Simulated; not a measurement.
# CrCl₆: stable or not

The structure comes from a generated guess, relaxed at this level; another structure or a mixture of phases may lie lower.

Level of theory: DFT PBE, scalar-relativistic, plane waves, PAW. The final run on the 7-atom cell used 420 eV, a Γ-centred 6×6×6 mesh, 0.01 eV smearing and no spin polarisation.

```cif
data_structure
_symmetry_space_group_name_H-M 'Im-3m'
_symmetry_Int_Tables_number 229
_cell_length_a 7.9097
_cell_length_b 7.9097
_cell_length_c 7.9097
_cell_angle_alpha 90.000
_cell_angle_beta 90.000
_cell_angle_gamma 90.000
_cell_volume 494.85
loop_
_atom_site_label
_atom_site_type_symbol
_atom_site_symmetry_multiplicity
_atom_site_Wyckoff_symbol
_atom_site_fract_x
_atom_site_fract_y
_atom_site_fract_z
_atom_site_occupancy
Cr1 Cr 2 a 0.00000 0.00000 0.00000 1
Cl1 Cl 12 e 0.28157 0.00000 0.00000 1
```

The zero of energy is the elements' standard structures at the same level (Cl₂ as a molecule); no fitted shifts are applied.

**Question.** These tests were run: energy against the elements; phonons at Γ. What do they show?

**Answer.**

| test | result |
| --- | --- |
| energy against the elements | −0.461 eV/atom |
| phonons at Γ | imaginary modes down to 20i cm⁻¹ |

It fails one test: phonons at Γ. So it isn't even a local minimum.

No dispersion correction is applied, so the spacing and binding between layers, chains or molecules are poorly described. No Hubbard U is applied to the 3d shell of Cr. Trial moments died out on the coarse mesh, so the last step has no spin; another magnetic start might hold. The run for the phonons used a 6×6×6 k mesh.

Wall time of the runs, where recorded: PBE single point (7 atoms), 38 s; PBE cell relaxation (2 runs, 7 atoms), 37 s to 2.1 min each; PBE phonon run, 5.8 min. They ran on one thread of AMD EPYC (Zen 3). Launch command: `dft run input.yaml --threads 1 --pin off --max-ram 2560MiB --backend cpu --events-out ev --progress --plain --runs-dir out`. The times give a sense of scale, and aren't a controlled comparison. The hosts were shared, and the program was a development build.
